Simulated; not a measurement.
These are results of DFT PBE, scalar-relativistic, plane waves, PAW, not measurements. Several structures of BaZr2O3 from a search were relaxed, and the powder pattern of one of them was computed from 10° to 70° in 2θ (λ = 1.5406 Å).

Cu Kα1 powder pattern (kinematic, no thermal factors).
```csv
2θ (°),relative intensity
13.69,7
21.62,4
23.98,13
27.71,72
29.21,90
32.50,100
36.86,37
40.61,1
41.67,33
41.90,32
47.71,30
48.65,3
48.85,3
49.09,20
50.78,27
56.83,21
58.15,27
59.84,19
60.58,20
62.67,6
66.11,2
66.30,15
66.47,15
68.48,9
68.81,8
```

Problem. Which structure gives it?
A.

```cif
data_structure
_symmetry_space_group_name_H-M 'Cmmm'
_symmetry_Int_Tables_number 65
_cell_length_a 4.3315
_cell_length_b 12.9255
_cell_length_c 3.7088
_cell_angle_alpha 90.000
_cell_angle_beta 90.000
_cell_angle_gamma 90.000
_cell_volume 207.64
loop_
_atom_site_label
_atom_site_type_symbol
_atom_site_symmetry_multiplicity
_atom_site_Wyckoff_symbol
_atom_site_fract_x
_atom_site_fract_y
_atom_site_fract_z
_atom_site_occupancy
Ba1 Ba 2 d 0.00000 0.00000 0.50000 1
Zr1 Zr 4 i 0.00000 0.33532 0.00000 1
O1 O 4 i 0.50000 0.33302 0.00000 1
O2 O 2 b 0.50000 0.00000 0.00000 1
```

B.

```cif
data_structure
_symmetry_space_group_name_H-M 'I4mm'
_symmetry_Int_Tables_number 107
_cell_length_a 4.0988
_cell_length_b 4.0988
_cell_length_c 12.6874
_cell_angle_alpha 90.000
_cell_angle_beta 90.000
_cell_angle_gamma 90.000
_cell_volume 213.15
loop_
_atom_site_label
_atom_site_type_symbol
_atom_site_symmetry_multiplicity
_atom_site_Wyckoff_symbol
_atom_site_fract_x
_atom_site_fract_y
_atom_site_fract_z
_atom_site_occupancy
Ba1 Ba 2 a 0.00000 0.00000 0.01054 1
Zr1 Zr 2 a 0.50000 0.50000 0.21630 1
Zr2 Zr 2 a 0.00000 0.00000 0.30568 1
O1 O 2 a 0.00000 0.00000 0.45920 1
O2 O 4 b 0.50000 0.00000 0.18664 1
```

C.

```cif
data_structure
_symmetry_space_group_name_H-M 'P-3m1'
_symmetry_Int_Tables_number 164
_cell_length_a 3.3859
_cell_length_b 3.3859
_cell_length_c 8.7048
_cell_angle_alpha 90.000
_cell_angle_beta 90.000
_cell_angle_gamma 120.000
_cell_volume 86.42
loop_
_atom_site_label
_atom_site_type_symbol
_atom_site_symmetry_multiplicity
_atom_site_Wyckoff_symbol
_atom_site_fract_x
_atom_site_fract_y
_atom_site_fract_z
_atom_site_occupancy
Ba1 Ba 1 a 0.00000 0.00000 0.00000 1
Zr1 Zr 2 d 0.33333 0.66667 0.35977 1
O1 O 1 b 0.00000 0.00000 0.50000 1
O2 O 2 d 0.66667 0.33333 0.22676 1
```

Solution. A. Its strongest line, at 2θ = 32.50°, has d = λ/(2 sin θ) = 2.753 Å and is the (1 1 1) reflection of the conventional Cmmm cell with a = 4.332 Å, b = 12.925 Å, c = 3.709 Å. The others have their strongest lines at 30.3° (I4mm); 36.9° (P-3m1). In energy it is the lowest of those shown.

These are computed cells and needn't be stable.

Run times: 3 of the runs behind this (PBE cell relaxation; inputs of 6 atoms) needed 88 s to 5.5 min of wall time each, on one thread of Arm Neoverse V2. Launch command: `dft run input.yaml --threads 1 --pin off --max-ram 2560MiB --backend cpu --events-out ev --progress --plain --runs-dir out`. The hosts were shared with other jobs. The program was a development build.
